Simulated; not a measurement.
**SnP3: a trial structure relaxed**

Where does SnP3 go from the start given, Cu3Au (L1_2) type (Pm-3m, No. 221)?

Program: an electronic-structure code. Level of theory: DFT PBE, scalar-relativistic, plane waves, PAW. These are calculated values, not measurements.

**1. The starting structure**

Symmetry: Pm-3m, No. 221, cubic system. Conventional cell: a = 4.340 Å, b = 4.340 Å, c = 4.340 Å, α = 90.00°, β = 90.00°, γ = 90.00°. Around Sn (site symmetry m-3m) lie 12 P at 3.07 Å. P (site symmetry 4/mmm) has 4 Sn at 3.07 Å and 8 P at 3.07 Å as nearest neighbours.

Coordinates:

```cif
data_structure
_symmetry_space_group_name_H-M 'P 1'
_symmetry_Int_Tables_number 1
_cell_length_a 4.3401
_cell_length_b 4.3401
_cell_length_c 4.3401
_cell_angle_alpha 90.000
_cell_angle_beta 90.000
_cell_angle_gamma 90.000
_cell_volume 81.75
loop_
_atom_site_label
_atom_site_type_symbol
_atom_site_fract_x
_atom_site_fract_y
_atom_site_fract_z
_atom_site_occupancy
Sn1 Sn 0.00000 0.00000 0.00000 1
P1 P 0.00000 0.50000 0.50000 1
P2 P 0.50000 0.00000 0.50000 1
P3 P 0.50000 0.50000 0.00000 1
```

**2. Quick check of gap, pressure and forces**

input.yaml reads:

```yaml
crystal:
  lattice:
    - [4.34005281, 0.0, 0.0]
    - [0.0, 4.34005281, 0.0]
    - [0.0, 0.0, 4.34005281]
  atoms:
    - { symbol: Sn, position: [0.0, 0.0, 0.0] }
    - { symbol: P, position: [0.0, 0.5, 0.5] }
    - { symbol: P, position: [0.5, 0.0, 0.5] }
    - { symbol: P, position: [0.5, 0.5, 0.0] }
basis:
  ecutwfc: 420
kpoints:
  mp_grid: { grid: [4, 4, 4] }
hamiltonian:
  xc: pbe
scf:
  occupations: { method: gaussian, width: 0.1 }
  lower_state_search: "off"
output:
  forces: true
  stress: true
  eigenvalues: true
```

Started as:

```console
$ dft run input.yaml --threads 1 --pin off --max-ram 2560MiB --backend cpu --events-out ev --progress --plain --runs-dir out
```

Standard output (excerpt; [...] marks lines left out):

```text
[...]
SCF converged after 7 iterations
Free energy (F): -8288.182770 eV
[...]
E sigma→0 (E₀):  -8288.170021 eV
Entropy (-TS):   -0.025497 eV (-6.374 meV/atom)
Fermi energy:    8.950816 eV
[...]
--- Forces (eV/Å), atoms counted from 1 ---
  atom   1  Sn    -0.00000000     0.00000000     0.00000000
  atom   2  P      0.00000000    -0.00000000    -0.00000000
  atom   3  P      0.00000000    -0.00000000     0.00000000
  atom   4  P      0.00000000     0.00000000    -0.00000000
[...]
--- Stress (GPa, compression-positive) ---
       -7.052563       0.000000       0.000000
       -0.000000      -7.052563       0.000000
        0.000000       0.000000      -7.052563
  P = ⅓ Tr σ = -7.0526 GPa (-70.526 kbar)
--- Band table (eV; the first three rows and the last of 10) ---
  k-point 0: bands = ["-12.8564", "-12.8564", "-12.8439", "-12.8439", "-12.8439", "-4.5083", "0.6847", "0.6847", "3.9135", "4.0825", "4.0825", "4.0825", "8.8606", "8.8606", "8.8606", "10.3549", "10.3549", "10.3549", "13.7315"]
[...]
```

Wall time 0.78 s (1 thread of Intel Xeon 6975P-C (Granite Rapids), shared host); peak memory 0.35 GiB.

Read-out: pressure -7.1 GPa, largest force 0.00 eV/Å, gap on this mesh none (metal). Stress or forces are large, so a loose relaxation on a coarse mesh comes first.

**3. Rough relaxation on the coarse mesh**

Changes to input.yaml since step 2:

```diff
@@ -23 +23,6 @@
   eigenvalues: true
+relax:
+  adjacent_minimum: "off"
+  f_tol: 0.04
+  max_steps: 70
+  cell: { stress_tol: 0.4 }
```

Started as:

```console
$ dft run input.yaml --threads 1 --pin off --max-ram 2560MiB --backend cpu --events-out ev --progress --plain --runs-dir out
```

Standard output:

```text
Warning: RAYON_NUM_THREADS=1 ignored (pool sized by the plan → 1); use --threads N
Engine: dft, x86_64-unknown-linux-gnu
Pseudopotentials: kind: paw
Pseudopotential: Sn, paw, valence charge 14, recommended cutoff 420 eV (normal), Sn.paw
Pseudopotential: P, paw, valence charge 5, recommended cutoff 420 eV (normal), P.paw
Functional definition: PBE
  parameter kappa = 0.804
  parameter beta = 0.06672455060314922
  exchange = pbe_x(kappa = kappa, mu = beta*pi^2/3)
  correlation = pbe_c(beta = beta)
Crystal: 4 atoms, lattice volume = 81.749 Å³
Basis set: ecut = 420 eV, 1575 PW (Γ), exchange–correlation on 60×60×60 points (8 copies of the dense FFT grid, shifted against one another)
Bands: 19, of which v1, the nominal top of the filled ones, is band 15 counted from 1 (14 counted from 0)
Symmetry: 48 space group operations
Space group: Pm-3m (ITA 221), of the structure as read, at distance tolerance 4.3e-5 Å
k-points: 10 of 64
Non-local potential: Sn, projectors of the file, l = 0: 2, l = 1: 2, l = 2: 2, l = 3: 2
Non-local potential: P, projectors of the file, l = 0: 2, l = 1: 2, l = 2: 2
PAW form: soft (Blöchl's): semilocal exchange-correlation on the pseudo side does not see the compensation charge
PAW one-centre angular grid: Sn, 590 points (default); XC on 64 Gauss nodes
PAW one-centre angular grid: P, 110 points (default); XC on 64 Gauss nodes
Initial density: superposition of atomic densities (neutral atoms: chi_scale 0, normalization atom), corrected by the library's trained network
Initial wavefunctions: pseudopotential atomic-orbital guess
Functional: x = pbe(κ = 0.804, μ = 0.2195149727645171), c = pbe(β = 0.06672455060314922)
SCF iter   1: F=—  HF=-8288.188273 eV  |F-HF|=—  |Δ(HF+E_count)|=         —  Δρ=2.98e-3  dr2=1.55e-2  ethr=1.77e-3  ⟨swp⟩=7.8  Hψ=1079  notcnv=0
preconditioner: auto → Kerker (q_TF=auto, 2.295 Å⁻¹)  [metal: Δε(μ)=0.062 eV  Ē_g=12.603 eV  σ=0.100 eV  W_gap=0.34  n_scr=18 (ndim 8)  ℏωp=22.1 eV  f_vac=0.000  D(μ)=5.02/eV (n_scr^D=56)]
SCF iter   2: F=—  HF=-8288.184807 eV  |F-HF|=—  |Δ(HF+E_count)|=   3.47e-3  Δρ=1.75e-3  dr2=6.78e-3  ethr=5.35e-5  ⟨swp⟩=1.8  Hψ=307  notcnv=0
SCF iter   3: F=—  HF=-8288.182935 eV  |F-HF|=—  |Δ(HF+E_count)|=   1.87e-3  Δρ=4.62e-4  dr2=1.35e-4  ethr=2.34e-5  ⟨swp⟩=2.3  Hψ=296  notcnv=0
SCF iter   4: F=—  HF=-8288.182805 eV  |F-HF|=—  |Δ(HF+E_count)|=   1.30e-4  Δρ=1.93e-4  dr2=4.23e-5  ethr=4.67e-7  ⟨swp⟩=2.0  Hψ=328  notcnv=0
SCF iter   5: F=—  HF=-8288.182773 eV  |F-HF|=—  |Δ(HF+E_count)|=   3.17e-5  Δρ=9.55e-5  dr2=5.13e-6  ethr=1.46e-7  ⟨swp⟩=2.1  Hψ=320  notcnv=0
SCF iter   6: F=—  HF=-8288.182770 eV  |F-HF|=—  |Δ(HF+E_count)|=   3.00e-6  Δρ=1.05e-5  dr2=1.03e-7  ethr=1.77e-8  ⟨swp⟩=2.0  Hψ=322  notcnv=0
SCF iter   7: F=-8288.182770 eV  HF=-8288.182770 eV  |F-HF|=2.21e-8  |Δ(HF+E_count)|=   3.41e-8  Δρ=6.07e-6  dr2=2.12e-8  ethr=3.45e-10  ⟨swp⟩=8.0  Hψ=936  notcnv=0
SCF 1 converged in 7 iterations: F = -8288.182770 eV  dr2 = 2.12e-8
relax step   1: F+E_penalty+E_count = -8288.18277009 eV  Δ(F+E_penalty+E_count) = +0.000e0 eV  max|allowed force component| = 1.798e-29 eV/Å  Δτ_max = 0.0000 Å  P = -7.053 GPa  Ω = 81.749 Å³  (7 SCF iters, dr2 threshold 1.00e-7 eV, accepted)
Crystal: 4 atoms, lattice volume = 70.534 Å³
Basis set: ecut = 420 eV, 1357 PW (Γ), exchange–correlation on 60×60×60 points (8 copies of the dense FFT grid, shifted against one another)
Initial density: handed on by an earlier stage of this run
Initial wavefunctions: those handed on with the density
iter 1 solved again at ethr=7.41e-6 eV; its pass at ethr=3.10e-3 eV (dr2=2.15e-3 eV) is discarded
SCF iter   1: F=—  HF=-8288.364601 eV  |F-HF|=—  |Δ(HF+E_count)|=         —  Δρ=1.92e-3  dr2=2.01e-3  ethr=7.41e-6  ⟨swp⟩=2.4  Hψ=1409  notcnv=0
preconditioner: auto → Kerker (q_TF=auto, 2.353 Å⁻¹)  [metal: Δε(μ)=0.082 eV  Ē_g=13.235 eV  σ=0.100 eV  W_gap=0.39  n_scr=18 (ndim 8)  ℏωp=23.8 eV  f_vac=0.000  D(μ)=5.21/eV (n_scr^D=56)]
SCF iter   2: F=—  HF=-8288.364504 eV  |F-HF|=—  |Δ(HF+E_count)|=   9.67e-5  Δρ=1.18e-3  dr2=8.62e-4  ethr=6.95e-6  ⟨swp⟩=1.0  Hψ=190  notcnv=0
SCF iter   3: F=—  HF=-8288.364500 eV  |F-HF|=—  |Δ(HF+E_count)|=   4.14e-6  Δρ=2.23e-4  dr2=4.88e-5  ethr=2.97e-6  ⟨swp⟩=2.1  Hψ=277  notcnv=0
SCF iter   4: F=—  HF=-8288.364497 eV  |F-HF|=—  |Δ(HF+E_count)|=   3.49e-6  Δρ=5.04e-5  dr2=1.22e-6  ethr=1.68e-7  ⟨swp⟩=2.3  Hψ=303  notcnv=0
SCF iter   5: F=-8288.364497 eV  HF=-8288.364497 eV  |F-HF|=4.84e-8  |Δ(HF+E_count)|=   2.54e-8  Δρ=1.09e-5  dr2=7.84e-8  ethr=1.38e-9  ⟨swp⟩=6.9  Hψ=864  notcnv=0
SCF 2 converged in 5 iterations: F = -8288.364497 eV  dr2 = 7.84e-8
relax step   2: F+E_penalty+E_count = -8288.36449653 eV  Δ(F+E_penalty+E_count) = -1.817e-1 eV  max|allowed force component| = 3.123e-31 eV/Å  Δτ_max = 0.0000 Å  P = +3.267 GPa  Ω = 70.534 Å³  energy of the carried Pulay correction = +2.585e-3 eV  (5 SCF iters, dr2 threshold 4.00e-7 eV, accepted)
Crystal: 4 atoms, lattice volume = 73.736 Å³
Basis set: ecut = 420 eV, 1419 PW (Γ), exchange–correlation on 60×60×60 points (8 copies of the dense FFT grid, shifted against one another)
iter 1 solved again at ethr=8.20e-7 eV; its pass at ethr=3.10e-3 eV (dr2=2.38e-4 eV) is discarded
SCF iter   1: F=—  HF=-8288.389959 eV  |F-HF|=—  |Δ(HF+E_count)|=         —  Δρ=6.84e-4  dr2=2.33e-4  ethr=8.20e-7  ⟨swp⟩=3.3  Hψ=1418  notcnv=0
preconditioner: auto → Kerker (q_TF=auto, 2.335 Å⁻¹)  [metal: Δε(μ)=0.020 eV  Ē_g=13.035 eV  σ=0.100 eV  W_gap=0.11  n_scr=18 (ndim 8)  ℏωp=23.3 eV  f_vac=0.000  D(μ)=4.95/eV (n_scr^D=56)]
SCF iter   2: F=—  HF=-8288.389944 eV  |F-HF|=—  |Δ(HF+E_count)|=   1.52e-5  Δρ=4.18e-4  dr2=9.18e-5  ethr=8.05e-7  ⟨swp⟩=1.0  Hψ=190  notcnv=0
SCF iter   3: F=—  HF=-8288.389953 eV  |F-HF|=—  |Δ(HF+E_count)|=   8.84e-6  Δρ=7.59e-5  dr2=4.84e-6  ethr=3.16e-7  ⟨swp⟩=2.0  Hψ=285  notcnv=0
SCF iter   4: F=-8288.389954 eV  HF=-8288.389954 eV  |F-HF|=3.35e-8  |Δ(HF+E_count)|=   1.17e-6  Δρ=1.17e-5  dr2=1.41e-7  ethr=1.38e-9  ⟨swp⟩=4.9  Hψ=896  notcnv=0
SCF 3 converged in 4 iterations: F = -8288.389954 eV  dr2 = 1.41e-7
relax step   3: F+E_penalty+E_count = -8288.38995411 eV  Δ(F+E_penalty+E_count) = -2.546e-2 eV  max|allowed force component| = 1.192e-30 eV/Å  Δτ_max = 0.0000 Å  P = -0.522 GPa  Ω = 73.736 Å³  energy of the carried Pulay correction = +1.809e-3 eV  (4 SCF iters, dr2 threshold 4.00e-7 eV, accepted)
Crystal: 4 atoms, lattice volume = 73.277 Å³
Basis set: ecut = 420 eV, 1365 PW (Γ), exchange–correlation on 60×60×60 points (8 copies of the dense FFT grid, shifted against one another)
iter 1 solved again at ethr=4.81e-8 eV; its pass at ethr=3.10e-3 eV (dr2=1.39e-5 eV) is discarded
SCF iter   1: F=—  HF=-8288.390855 eV  |F-HF|=—  |Δ(HF+E_count)|=         —  Δρ=8.37e-5  dr2=3.25e-6  ethr=4.81e-8  ⟨swp⟩=3.0  Hψ=1270  notcnv=0
preconditioner: auto → Kerker (q_TF=auto, 2.338 Å⁻¹)  [metal: Δε(μ)=0.017 eV  Ē_g=13.057 eV  σ=0.100 eV  W_gap=0.09  n_scr=18 (ndim 8)  ℏωp=23.4 eV  f_vac=0.000  D(μ)=4.97/eV (n_scr^D=56)]
SCF iter   2: F=—  HF=-8288.390849 eV  |F-HF|=—  |Δ(HF+E_count)|=   5.89e-6  Δρ=5.11e-5  dr2=1.34e-6  ethr=1.12e-8  ⟨swp⟩=1.0  Hψ=190  notcnv=0
SCF iter   3: F=-8288.390849 eV  HF=-8288.390849 eV  |F-HF|=2.10e-9  |Δ(HF+E_count)|=   9.88e-8  Δρ=8.91e-6  dr2=7.28e-8  ethr=1.38e-9  ⟨swp⟩=4.3  Hψ=827  notcnv=0
SCF 4 converged in 3 iterations: F = -8288.390849 eV  dr2 = 7.28e-8
relax step   4: F+E_penalty+E_count = -8288.39084939 eV  Δ(F+E_penalty+E_count) = -8.953e-4 eV  max|allowed force component| = 2.564e-30 eV/Å  Δτ_max = 0.0000 Å  P = -0.024 GPa  Ω = 73.277 Å³  energy of the carried Pulay correction = +1.918e-3 eV  (3 SCF iters, dr2 threshold 4.00e-7 eV, accepted)
Initial wavefunctions: pseudopotential atomic-orbital guess (no wavefunctions were taken with the density)
iter 1 solved again at ethr=1.08e-7 eV; its pass at ethr=3.10e-3 eV (dr2=3.13e-5 eV) is discarded
SCF iter   1: F=—  HF=-8288.389586 eV  |F-HF|=—  |Δ(HF+E_count)|=         —  Δρ=7.69e-5  dr2=6.04e-7  ethr=1.08e-7  ⟨swp⟩=4.3  Hψ=1698  notcnv=0
preconditioner: auto → Kerker (q_TF=auto, 2.338 Å⁻¹)  [metal: Δε(μ)=0.016 eV  Ē_g=13.058 eV  σ=0.100 eV  W_gap=0.09  n_scr=18 (ndim 8)  ℏωp=23.4 eV  f_vac=0.000  D(μ)=4.97/eV (n_scr^D=56)]
SCF iter   2: F=—  HF=-8288.389578 eV  |F-HF|=—  |Δ(HF+E_count)|=   7.57e-6  Δρ=3.98e-5  dr2=1.70e-7  ethr=2.08e-9  ⟨swp⟩=2.3  Hψ=332  notcnv=0
SCF iter   3: F=—  HF=-8288.389579 eV  |F-HF|=—  |Δ(HF+E_count)|=   6.90e-7  Δρ=7.93e-6  dr2=1.50e-8  ethr=5.86e-10  ⟨swp⟩=2.0  Hψ=337  notcnv=0
SCF iter   4: F=-8288.389579 eV  HF=-8288.389579 eV  |F-HF|=3.02e-10  |Δ(HF+E_count)|=   2.11e-8  Δρ=9.29e-7  dr2=4.89e-10  ethr=8.83e-12  ⟨swp⟩=6.8  Hψ=841  notcnv=0
SCF 5 converged in 4 iterations: F = -8288.389579 eV  dr2 = 4.89e-10
relax step   5: F+E_penalty+E_count = -8288.38957882 eV  Δ(F+E_penalty+E_count) = +1.271e-3 eV  max|allowed force component| = 2.383e-30 eV/Å  Δτ_max = 0.0000 Å  P = -0.042 GPa  Ω = 73.277 Å³  stress off target by 4.23e-2 GPa  SCF on the basis re-selected at this cell (its energy is not comparable with the rows above)  (4 SCF iters)
basis re-selected at this cell: Δ(F+E_penalty+E_count) = +1.271e-3 eV, ΔP = -0.018 GPa vs the last step (what re-selecting the basis moved, of the pressure what is left beyond the Pulay correction that the steps carried, after the strain that the cell walked since its last selection, with what the two solves' SCF thresholds leave and, on support functions, any second-order correction that the steps lacked; it is no measure of the basis error at this ecutwfc). This SCF's stress stands 4.23e-2 GPa from its target on what of the cell is left free (relax.cell.stress_tol is 4.00e-1 GPa) and its largest allowed force component is 2.38e-30 eV/Å (relax.f_tol is 4.00e-2 eV/Å): within both
SCF converged after 4 iterations
Free energy (F): -8288.389579 eV
Harris-Foulkes:  -8288.389579 eV  (|F-HF|=3.02e-10)
Internal energy: -8288.364733 eV  (E = F + TS)
E sigma→0 (E₀):  -8288.377156 eV
Entropy (-TS):   -0.024845 eV (-6.211 meV/atom)
Fermi energy:    10.422617 eV
--- Per-component energies (eV) ---
  E_band       = -23.296576
  E_kinetic    = 389.383280
  E_local      = -1059.720089  (includes V_loc(G=0)·N_el)
  E_nonlocal   = 69.147195
  E_hartree    = 614.384576
  E_xc         = -564.148641
  E_vxc        = -274.773845  (∫ρ·V_xc dr)
  E_paw        = -5843.187367  (= ΣΔE_a)
  E_vpaw       = -376.102128  (= ΣTr[D̂ρ^β])
  E_aug_tail   = 0.000010  (compensation charges beyond the density's cutoff)
  E_ewald      = -1894.223699
  E_smearing   = -0.024845  (= −TS)
  E_closure    = -0.000000  (closes the sum)
  Σ components = -8288.389579   (vs F -8288.389579, Δ=0.00e0)
--- Forces (eV/Å), atoms counted from 1 ---
  atom   1  Sn     0.00000000     0.00000000     0.00000000
  atom   2  P      0.00000000     0.00000000     0.00000000
  atom   3  P     -0.00000000     0.00000000    -0.00000000
  atom   4  P     -0.00000000     0.00000000    -0.00000000
  max |Σ_I F_I| component: 3.09e-30 eV/Å
--- Stress (GPa, compression-positive) ---
       -0.042258       0.000000      -0.000000
        0.000000      -0.042258       0.000000
       -0.000000       0.000000      -0.042258
  P = ⅓ Tr σ = -0.0423 GPa (-0.423 kbar)
--- Band table (eV; the first three rows and the last of 10) ---
  k-point 0: bands = ["-11.2830", "-11.2830", "-11.2633", "-11.2633", "-11.2633", "-3.8587", "2.3046", "2.3046", "5.0437", "5.0437", "5.0437", "5.6240", "10.4181", "10.4181", "10.4181", "12.1296", "12.1296", "12.1296", "15.3542"]
  k-point 1: bands = ["-11.2814", "-11.2721", "-11.2679", "-11.2679", "-11.2630", "-3.3660", "0.4512", "2.4387", "4.7751", "5.5549", "5.5549", "8.6369", "9.2390", "9.2390", "9.3335", "10.4341", "11.8294", "11.8294", "15.5088"]
  k-point 2: bands = ["-11.2798", "-11.2724", "-11.2724", "-11.2627", "-11.2612", "-2.1323", "-1.6147", "2.5884", "5.1014", "6.8556", "6.8556", "7.2483", "7.2483", "8.5430", "9.0783", "12.3837", "12.3837", "12.4885", "12.8218"]
  k-point 9: bands = ["-11.2861", "-11.2861", "-11.2861", "-11.2466", "-11.2466", "0.4728", "0.4728", "0.4728", "3.5031", "3.9097", "3.9097", "3.9097", "3.9730", "13.5195", "13.5195", "13.5195", "13.8709", "13.8709", "17.8983"]
--- Relaxed structure (4 steps of the walk, 4 accepted, 1 SCFs on fresh bases) ---
  F+E_penalty+E_count = -8288.38957882 eV   max|allowed force component| = 2.383e-30 eV/Å   (the final SCF, on the basis selected at the relaxed cell)
  cell:  # Å, volume = 73.2771 Å³
    - [4.1846208868093715, 8.9876730738071e-34, 5.135813185032629e-34]
    - [3.851859888774472e-34, 4.1846208868093715, -8.024708101613482e-36]
    - [5.135813185032629e-34, 8.024708101613482e-36, 4.1846208868093715]
  atoms:
    - { symbol: Sn, position: [-4.407988785336137e-33, -2.662543561612419e-34, 8.875145205374374e-35] }
    - { symbol: P, position: [1.8637804931286872e-33, 0.5, 0.5] }
    - { symbol: P, position: [0.5, 7.987630684837254e-34, 0.5] }
    - { symbol: P, position: [0.5, 0.5, 4.437572602687387e-34] }
```

It took 3.6 s on 1 thread of Intel Xeon 6975P-C (Granite Rapids), shared host; peak memory 0.37 GiB.

Relaxation path:

```
step  E - E(step 1) (eV/cell)  largest force component (eV/Å)  pressure (GPa)  volume (Å³)
   1                   0.0000                          0.0000           -7.05        81.75
   2                  -0.1817                          0.0000            3.27        70.53
   3                  -0.2072                          0.0000           -0.52        73.74
   4                  -0.2081                          0.0000           -0.02        73.28
   5                  -0.2068                          0.0000           -0.04        73.28
```

Step 1 is the start. Step 5 repeats the geometry before it on a plane-wave basis chosen anew for that cell, so its energy need not be comparable with the rows above.

|  | before | after | change |
| --- | --- | --- | --- |
| a (Å) | 4.340 | 4.185 | -3.6 % |
| b (Å) | 4.340 | 4.185 | -3.6 % |
| c (Å) | 4.340 | 4.185 | -3.6 % |
| volume (Å³/atom) | 20.44 | 18.32 | -10.4 % |
| shortest distance (Å) | 3.069 | 2.959 | -3.6 % |
| space group (0.01 Å) | Pm-3m | Pm-3m | same |

Forces and stress were held to the start's 48 operations: a distortion of lower symmetry was not tested.

**4. Full relaxation**

input.yaml reads:

```yaml
crystal:
  lattice:
    - [4.1846208868, 0.0, 0.0]
    - [0.0, 4.1846208868, 0.0]
    - [0.0, 0.0, 4.1846208868]
  atoms:
    - { symbol: Sn, position: [0.0, 0.0, 0.0] }
    - { symbol: P, position: [0.0, 0.5, 0.5] }
    - { symbol: P, position: [0.5, 0.0, 0.5] }
    - { symbol: P, position: [0.5, 0.5, 0.0] }
basis:
  ecutwfc: 420
kpoints:
  mp_grid: { grid: [12, 12, 12] }
hamiltonian:
  xc: pbe
scf:
  occupations: { method: gaussian, width: 0.1 }
output:
  forces: true
  stress: true
  eigenvalues: true
relax:
  adjacent_minimum: "off"
  f_tol: 0.01
  max_steps: 80
  cell: { stress_tol: 0.05 }
```

Started as:

```console
$ dft run input.yaml --threads 1 --pin off --max-ram 2560MiB --backend cpu --events-out ev --progress --plain --runs-dir out
```

Standard output (excerpt; [...] marks lines left out):

```text
Warning: RAYON_NUM_THREADS=1 ignored (pool sized by the plan → 1); use --threads N
[...]
[... 4 set-up lines as earlier in the session ...]
[...]
Crystal: 4 atoms, lattice volume = 73.277 Å³
Basis set: ecut = 420 eV, 1365 PW (Γ), exchange–correlation on 60×60×60 points (8 copies of the dense FFT grid, shifted against one another)
Bands: 19, of which v1, the nominal top of the filled ones, is band 15 counted from 1 (14 counted from 0)
[... 1 set-up line as earlier in the session ...]
Space group: Pm-3m (ITA 221), of the structure as read, at distance tolerance 4.2e-5 Å
k-points: 84 of 1728
[...]
SCF iter   1: F=—  HF=-8288.444720 eV  |F-HF|=—  |Δ(HF+E_count)|=         —  Δρ=1.74e-3  dr2=1.43e-3  ethr=1.77e-3  ⟨swp⟩=7.2  Hψ=9195  notcnv=0
[...]
  k-point 0: bands = ["-11.0953", "-11.0953", "-11.0758", "-11.0758", "-11.0758", "-3.8173", "2.4164", "2.4164", "5.1116", "5.1116", "5.1116", "5.7746", "10.5427", "10.5427", "10.5427", "12.2449", "12.2449", "12.2449", "15.5099"]
[...]
--- Relaxed structure (3 steps of the walk, 3 accepted, 1 SCFs on fresh bases) ---
  F+E_penalty+E_count = -8288.44554886 eV   max|allowed force component| = 3.880e-30 eV/Å   (the final SCF, on the basis selected at the relaxed cell)
  cell:  # Å, volume = 72.6610 Å³
    - [4.172859899196827, 2.5679065925163143e-34, 6.419766481290786e-35]
    - [6.419766481290786e-35, 4.172859899196827, 0.0]
    - [-1.2839532962581572e-34, 0.0, 4.172859899196827]
  atoms:
    - { symbol: Sn, position: [-1.4190733535566193e-34, 3.260033379791968e-35, 2.6847333715934406e-35] }
    - { symbol: P, position: [1.4957800213162878e-34, 0.49999999999999994, 0.49999999999999994] }
    - { symbol: P, position: [0.49999999999999994, -5.753000081985878e-36, 0.49999999999999994] }
    - { symbol: P, position: [0.49999999999999994, 0.49999999999999994, -1.9176666939953052e-35] }
```

It took 14 s on 1 thread of Intel Xeon 6975P-C (Granite Rapids), shared host; peak memory 0.45 GiB.

Step by step:

```csv
step,E - E(step 1) (eV/cell),largest force component (eV/Å),pressure (GPa),volume (Å³)
1,0.0000,0.0000,-0.62,73.28
2,-0.0010,0.0000,0.42,72.25
3,-0.0014,0.0000,-0.01,72.66
4,-0.0012,0.0000,-0.01,72.66
```

Step 1 is the start. Step 4 repeats the geometry before it on a plane-wave basis chosen anew for that cell, so its energy need not be comparable with the rows above.

|  | before | after | change |
| --- | --- | --- | --- |
| a (Å) | 4.185 | 4.173 | -0.3 % |
| b (Å) | 4.185 | 4.173 | -0.3 % |
| c (Å) | 4.185 | 4.173 | -0.3 % |
| volume (Å³/atom) | 18.32 | 18.17 | -0.8 % |
| shortest distance (Å) | 2.959 | 2.951 | -0.3 % |
| space group (0.01 Å) | Pm-3m | Pm-3m | same |

The run keeps the 48 symmetry operations of the start, so it could not have lowered the symmetry.

**5. Results**

Formation energies count from the elements, computed with the same settings in runs not shown here.

```
                          quantity                                                                      value
                              cell  a = 4.173 Å, b = 4.173 Å, c = 4.173 Å, α = 90.00°, β = 90.00°, γ = 90.00°
                       space group                                                            Pm-3m (No. 221)
                            volume                                                              18.17 Å³/atom
                   gap on the mesh                                                               none (metal)
formation energy from the elements                                                             +0.699 eV/atom
```

The space group stayed Pm-3m, and from the first guess the volume went from 20.44 to 18.17 Å³/atom. The formation energy of +0.70 eV/atom is positive, so the elements lie lower than this structure; another structure of the compound can lie lower.
